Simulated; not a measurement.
Steps from a short run of molecular dynamics on a 2×2×2 supercell (24 atoms) of PtS₂ (fluorite), relaxed with r2SCAN; forces from PBEsol, 2×2×2 mesh, Fermi-Dirac smearing of 0.026 eV, a Langevin thermostat at fixed volume, set at 300 K. Classical nuclei, no spin polarisation; a few dozen steps show the first response, not equilibrium. The structure comes from a prototype and may be hypothetical.

Cell vectors in Å:
```
0.0000 5.9516 5.9516
5.9516 0.0000 5.9516
5.9516 5.9516 0.0000
```

**Question.** At 6 fs the positions in Å are
```
Pt   0.005   0.007   0.001
S    1.497   1.505   1.471
S    4.487   4.480   4.464
Pt   2.975   2.961   0.001
S    4.414   4.483   1.512
S    7.470   7.426   4.457
Pt   2.972   0.005   2.985
S    4.486   1.469   4.440
S    7.428   4.439   7.473
Pt   5.955   2.971   2.968
S    7.420   4.495   4.464
S   10.396   7.446   7.435
Pt  -0.007   2.981   2.985
S    1.486   4.448   4.463
S    4.485   7.440   7.443
Pt   2.981   5.950   2.973
S    4.482   7.443   4.465
S    7.427  10.416   7.431
Pt   2.971   2.971   5.943
S    4.460   4.491   7.431
S    7.427   7.428  10.404
Pt   5.959   5.957   5.954
S    7.436   7.423   7.460
S   10.421  10.421  10.412
```
What are the forces, and how far does the free energy (smearing included) lie above that of step 0, with the atoms on their sites?

**Answer.** 1.0 meV an atom; forces in eV/Å:
```
Pt  -0.021  -0.003  -0.051
S   -0.023  -0.096  -0.036
S   -0.115  -0.106   0.040
Pt  -0.003   0.052   0.079
S    0.106  -0.073  -0.135
S    0.027   0.080   0.078
Pt   0.065  -0.005  -0.011
S   -0.034   0.113   0.116
S   -0.045   0.005  -0.124
Pt  -0.038   0.007   0.035
S    0.125  -0.175   0.041
S    0.069   0.095  -0.062
Pt   0.035   0.086  -0.042
S    0.055  -0.059   0.125
S   -0.062   0.125  -0.104
Pt  -0.033  -0.046  -0.038
S   -0.021   0.109  -0.005
S   -0.081  -0.034   0.014
Pt   0.028   0.055   0.012
S   -0.117  -0.105   0.013
S    0.186   0.079   0.093
Pt  -0.058  -0.062   0.012
S    0.020   0.062  -0.141
S   -0.065  -0.106   0.090
```

**Question.** At 9 fs the positions in Å are
```
Pt   0.008   0.010   0.000
S    1.499   1.515   1.464
S    4.497   4.490   4.468
Pt   2.974   2.954   0.002
S    4.389   4.490   1.525
S    7.488   7.421   4.451
Pt   2.971   0.008   2.990
S    4.499   1.457   4.427
S    7.425   4.429   7.492
Pt   5.959   2.969   2.963
S    7.411   4.509   4.464
S   10.386   7.450   7.432
Pt  -0.011   2.984   2.991
S    1.482   4.439   4.464
S    4.493   7.439   7.442
Pt   2.984   5.949   2.971
S    4.493   7.445   4.463
S    7.420  10.417   7.429
Pt   2.967   2.969   5.938
S    4.459   4.508   7.428
S    7.425   7.423  10.399
Pt   5.964   5.958   5.956
S    7.428   7.419   7.472
S   10.422  10.426  10.408
```
What are the forces, and how far does the free energy (smearing included) lie above that of step 0, with the atoms on their sites?

**Answer.** 2.3 meV an atom; forces in eV/Å:
```
Pt  -0.032  -0.002  -0.074
S   -0.038  -0.148  -0.059
S   -0.165  -0.166   0.051
Pt   0.005   0.074   0.111
S    0.175  -0.125  -0.218
S    0.033   0.123   0.141
Pt   0.103  -0.010  -0.024
S   -0.035   0.176   0.178
S   -0.068   0.017  -0.197
Pt  -0.053   0.015   0.046
S    0.175  -0.267   0.075
S    0.093   0.143  -0.104
Pt   0.044   0.123  -0.058
S    0.083  -0.085   0.195
S   -0.099   0.200  -0.161
Pt  -0.069  -0.047  -0.040
S   -0.022   0.151  -0.010
S   -0.123  -0.046   0.020
Pt   0.040   0.088   0.014
S   -0.172  -0.170   0.012
S    0.269   0.119   0.147
Pt  -0.105  -0.077   0.024
S    0.047   0.078  -0.226
S   -0.088  -0.162   0.154
```

**Question.** At 18 fs the positions in Å are
```
Pt   0.013   0.021  -0.004
S    1.503   1.554   1.431
S    4.532   4.532   4.494
Pt   2.974   2.931   0.005
S    4.317   4.509   1.546
S    7.534   7.406   4.420
Pt   2.965   0.020   3.004
S    4.531   1.428   4.402
S    7.409   4.401   7.557
Pt   5.967   2.960   2.951
S    7.381   4.548   4.462
S   10.357   7.455   7.420
Pt  -0.023   2.988   3.002
S    1.472   4.421   4.474
S    4.526   7.444   7.425
Pt   2.991   5.946   2.966
S    4.521   7.454   4.456
S    7.408  10.423   7.428
Pt   2.955   2.960   5.920
S    4.462   4.559   7.421
S    7.426   7.408  10.388
Pt   5.981   5.956   5.962
S    7.395   7.406   7.499
S   10.417  10.430  10.391
```
What are the forces, and how far does the free energy (smearing included) lie above that of step 0, with the atoms on their sites?

**Answer.** 9.3 meV an atom; forces in eV/Å:
```
Pt  -0.048  -0.026  -0.101
S   -0.079  -0.335  -0.053
S   -0.350  -0.397  -0.040
Pt   0.079   0.165   0.111
S    0.400  -0.306  -0.386
S    0.053   0.285   0.326
Pt   0.238  -0.123  -0.103
S   -0.045   0.342   0.256
S   -0.067   0.080  -0.364
Pt  -0.038   0.074   0.051
S    0.313  -0.508   0.141
S    0.141   0.260  -0.182
Pt   0.020   0.209  -0.071
S    0.184  -0.185   0.371
S   -0.250   0.407  -0.223
Pt  -0.221   0.024   0.005
S   -0.031   0.232  -0.091
S   -0.235  -0.055   0.057
Pt   0.083   0.218   0.031
S   -0.340  -0.351   0.049
S    0.437   0.237   0.230
Pt  -0.274  -0.079   0.086
S    0.183   0.084  -0.416
S   -0.154  -0.251   0.316
```

**Question.** At 27 fs the positions in Å are
```
Pt   0.014   0.034  -0.012
S    1.520   1.578   1.389
S    4.553   4.576   4.514
Pt   2.966   2.914   0.007
S    4.258   4.519   1.551
S    7.569   7.406   4.393
Pt   2.956   0.034   3.017
S    4.573   1.401   4.388
S    7.402   4.371   7.601
Pt   5.967   2.956   2.933
S    7.358   4.564   4.468
S   10.334   7.477   7.391
Pt  -0.033   2.988   3.013
S    1.473   4.409   4.489
S    4.564   7.467   7.411
Pt   2.994   5.943   2.956
S    4.537   7.452   4.451
S    7.397  10.419   7.424
Pt   2.942   2.951   5.900
S    4.471   4.595   7.414
S    7.439   7.398  10.388
Pt   5.999   5.953   5.966
S    7.362   7.383   7.521
S   10.409  10.424  10.394
```
What are the forces, and how far does the free energy (smearing included) lie above that of step 0, with the atoms on their sites?

**Answer.** 16.8 meV an atom; forces in eV/Å:
```
Pt  -0.002  -0.102  -0.106
S   -0.203  -0.557   0.133
S   -0.463  -0.577  -0.173
Pt   0.207   0.294  -0.017
S    0.628  -0.400  -0.454
S    0.001   0.393   0.438
Pt   0.416  -0.304  -0.221
S   -0.125   0.439   0.209
S   -0.084   0.133  -0.391
Pt   0.005   0.128   0.049
S    0.397  -0.603   0.119
S    0.188   0.247  -0.144
Pt  -0.019   0.280  -0.038
S    0.188  -0.273   0.406
S   -0.378   0.508  -0.237
Pt  -0.348   0.147   0.131
S    0.017   0.288  -0.234
S   -0.301  -0.001   0.142
Pt   0.137   0.362   0.046
S   -0.467  -0.408   0.137
S    0.505   0.291   0.221
Pt  -0.429  -0.044   0.172
S    0.331   0.022  -0.503
S   -0.201  -0.262   0.315
```

Time and hardware: the PBEsol dynamics run behind this (24 atoms in its input) took 2.1 min (wall time) on 4 threads of Arm Neoverse V2, with a peak memory of 1.9 GiB. Launch command: `dft run input.yaml --threads 4 --pin off --max-ram 3686MiB --backend cpu --events-out ev --progress --plain --runs-dir out`. The host was shared with other jobs. The program was a development build.
